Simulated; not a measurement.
**Energy, volume and coordination in Zn3SnO**

Level of theory: DFT PBE, scalar-relativistic, plane waves, PAW. Settings: cutoff 420 eV, Γ-centred meshes spaced at most about 0.3 Å⁻¹, and about 0.25 Å⁻¹ or finer for metals (2π included), Gaussian smearing. No spin polarisation.

Temperature and zero-point effects are left out. Rows are sorted by volume; energies count from the lowest form computed. Coordination counts Sn or Zn atoms around O (for each partner element, those within 1.25 times its shortest distance or 1.15 times the sum of covalent radii, where it is the nearest in units of that sum or under 1.3). The table shows 6 of 10 forms computed.

| row | form | source | atoms | coordination | V (Å³/atom) | gap on mesh (eV) | ΔE (meV/atom) |
| --- | --- | --- | --- | --- | --- | --- | --- |
| 1 | antiperovskite type, Pm-3m | invented | 5 | O 6 | 16.4 | 0 | ? |
| 2 | Pmma | invented | 10 | O 4 | 17.2 | 0 | 50 |
| 3 | P3m1 | invented | 5 | O 4 | 17.4 | 0 | 8 |
| 4 | Pm | invented | 5 | O 4 | 17.5 | 0 | 0 |
| 5 | P4mm | invented | 5 | O 5 | 18.2 | 0 | 112 |
| 6 | P4mm | invented | 5 | O 5 | 18.3 | 0 | 113 |

The cell of row 1:

```cif
data_structure
_symmetry_space_group_name_H-M 'Pm-3m'
_symmetry_Int_Tables_number 221
_cell_length_a 4.3445
_cell_length_b 4.3445
_cell_length_c 4.3445
_cell_angle_alpha 90.000
_cell_angle_beta 90.000
_cell_angle_gamma 90.000
_cell_volume 82.00
loop_
_atom_site_label
_atom_site_type_symbol
_atom_site_symmetry_multiplicity
_atom_site_Wyckoff_symbol
_atom_site_fract_x
_atom_site_fract_y
_atom_site_fract_z
_atom_site_occupancy
Zn1 Zn 3 c 0.00000 0.50000 0.50000 1
Sn1 Sn 1 a 0.00000 0.00000 0.00000 1
O1 O 1 b 0.50000 0.50000 0.50000 1
```

Problem. How far above the lowest form does the open row lie?

Solution. 250 meV/atom, which puts it above row 6, the highest in the table. Counting Sn or Zn atoms around O, row 1 has O 6 and the lowest form (row 4) has O 4.

An observed structure of this formula, if there is one, may be missing.

Cells relaxed within their symmetry can be saddle points. Some candidate types were left out of the draw beforehand, so a known form may be missing.

Energy rises with the coordination of oxygen throughout the table: the fourfold forms lie lowest, the fivefold ones higher, and the sixfold antiperovskite highest at 250 meV/atom. Density does not set this order, since the antiperovskite is the most compact form and the fivefold cells are the most open. The likely reason is the preference of zinc and oxygen for short, partly covalent bonds with tetrahedral oxygen, as in wurtzite ZnO. In the antiperovskite, the cubic cell edge fixes both the Zn–O and the Zn–Sn distances, and the octahedron around oxygen is left with stretched Zn–O bonds.

The alkaline-earth analogue Ca3SnO gains from strong electron transfer to tin, which zinc, being far more electronegative than calcium, can hardly supply. The spread among the fourfold forms shows that oxygen coordination alone does not fix the energy; the arrangement of the metal atoms probably matters too. The ranking does not show that any of these forms would resist separation into ZnO and metallic zinc and tin.
